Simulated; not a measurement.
These are results of DFT PBE, scalar-relativistic, plane waves, PAW, not measurements. Settings: cutoff 420 eV, Γ-centred meshes spaced at most about 0.3 Å⁻¹, and about 0.25 Å⁻¹ or finer for metals (2π included), Gaussian smearing. Spin is collinear in cells that carry moments; the others ran without spin or lost their moments.

Each guess is relaxed in cell and atoms at zero pressure, on a coarse mesh first where it starts far from rest and then on a converged one. The steps can't lower the symmetry of the start, but it can rise. Energies are static (0 K, no zero-point motion).

Two unrelaxed guesses for Sc₂AlF₃:

Guess 1.

```
CELL_PARAMETERS angstrom
3.86952 0.00000 0.00000
-1.93476 3.35110 0.00000
0.00000 0.00000 7.81025
ATOMIC_POSITIONS crystal
Sc 0.66667 0.33333 0.24941
Sc 0.66667 0.33333 0.75059
Al 0.00000 0.00000 0.00000
F 0.00000 0.00000 0.50000
F 0.33333 0.66667 0.00000
F 0.33333 0.66667 0.50000
```

Guess 2.

```
CELL_PARAMETERS angstrom
3.01929 0.00000 0.00000
0.00000 3.01929 0.00000
0.00000 0.00000 9.14130
ATOMIC_POSITIONS crystal
Sc 0.50000 0.50000 0.32482
Sc 0.50000 0.50000 0.67518
Al 0.50000 0.50000 0.00000
F 0.00000 0.00000 0.83907
F 0.00000 0.00000 0.16093
F 0.00000 0.00000 0.50000
```

Question: Do they relax into the same structure? If not, which is lower?

Answer: No. Guess 2 ends lower, by 289 meV/atom. Guess 1: P-6m2 at 16.9 Å³/atom → P-6m2 at 14.9 Å³/atom; Guess 2: P4/mmm at 13.9 Å³/atom → P4/mmm at 15.6 Å³/atom. Counting F atoms around Al and Sc (those within 1.25 times the shortest such distance or 1.15 times the sum of covalent radii, 1.27 where that leaves under three; the shortest distance is added where it exceeds 1.18 times the sum of covalent radii), the end of guess 1 has Sc 6, Al 3 from 2.2 Å and the end of guess 2 has Sc 4, Al 8 from 3.4 Å. End of guess 1. Conventional cell: a = 3.737 Å, c = 7.383 Å. Sc is surrounded by 6 F at 2.53 Å, 1 Sc at 2.66 Å, 3 Al at 3.20 Å and 3 F at 3.20 Å; around Al lie 3 F at 2.16 Å and 6 Sc at 3.20 Å; F on its first site is surrounded by 3 F at 2.16 Å and 6 Sc at 2.53 Å; 2 more sites not described. End of guess 2. Conventional cell: a = 3.057 Å, c = 10.042 Å. Sc is surrounded by 4 F at 2.17 Å, 1 Al at 2.91 Å, 4 F at 3.02 Å and 4 Sc at 3.06 Å; around Al lie 2 Sc at 2.91 Å, 4 Al at 3.06 Å and 8 F at 3.45 Å; around F on a site of symmetry 4mm lie 4 Sc at 2.17 Å, 1 F at 2.34 Å, 4 F at 3.06 Å and 4 Al at 3.45 Å; 1 more site not described.

Ends held by symmetry can be saddle points. Neither end is the lowest form computed: that has space group R-3m (No. 166) and lies 0.35 eV/atom below the better end. Another magnetic order may lie lower. Some candidate types were left out of the draw beforehand, so a known form may be missing.
